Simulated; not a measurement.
This trial cell of Mg7Te was written down by chemical analogy (P-6m2, No. 187). Its size is a guess.

```
CELL_PARAMETERS angstrom
5.93000 0.00000 0.00000
-2.96500 5.13553 0.00000
0.00000 0.00000 4.81000
ATOMIC_POSITIONS crystal
Mg 0.50000 0.00000 0.00000
Mg 0.66660 0.83330 0.50000
Mg 0.66667 0.33333 0.50000
Mg 0.00000 0.50000 0.00000
Mg 0.16670 0.83330 0.50000
Mg 0.16670 0.33340 0.50000
Mg 0.50000 0.50000 0.00000
Te 0.00000 0.00000 0.00000
```

All numbers below come from DFT PBE, scalar-relativistic, plane waves, PAW. Cutoff 420 eV, Gaussian smearing, Γ-centred meshes. Cell and atoms relax first on a coarse mesh, the cell is then made exact in the group found at 0.06 to 0.08 Å, and last on a converged mesh; the steps can't lower the symmetry of their start. No spin polarisation.

A guess keeps its type if space group and coordination stay and the shape of the cell changes little (axis ratios within about 15 %, angles within 6°); the volume may change.

Problem. Does it keep its structure type, or change into something else?

Solution. It keeps its type. The symmetry stays P-6m2 (No. 187). The volume per atom grows by 28.7 %, from 18.3 to 23.6 Å³. The shortest distance goes from 2.95 Å (Mg–Te and Mg–Mg) to 3.11 Å (Mg–Mg). The ratio c/a of the conventional cell changes by a factor of 1.04. Counting neighbours within 15 % of an atom's shortest distance, the start has Mg 12, Te 12 and the end Mg 12, Te 12.

Formation energies are uncorrected and refer to the elements' standard structures at the same level.

Problem. At what energy does it end?

Solution. −0.08 eV/atom.

The last run used a 6×6×6 mesh for its 8-atom cell and Gaussian smearing of 0.10 eV. These runs have no spin–orbit coupling, which can matter for Te. The reference form of Te is held partly by dispersion forces, which this level lacks. A structure relaxed within its symmetry needn't be a true minimum. Another cell of the same search, in Fm-3m, lies 39 meV/atom lower, so this cell isn't the stable form at this level.

Time and hardware: 3 of the runs behind this (PBE cell relaxation; inputs of 8 atoms) needed 13 to 66 s of wall time each, on one thread of Intel Xeon 6975P-C (Granite Rapids). Launch command: `dft run input.yaml --threads 1 --pin off --max-ram 2560MiB --backend cpu --events-out ev --progress --plain --runs-dir out`. The hosts were shared, and the program was a development build.
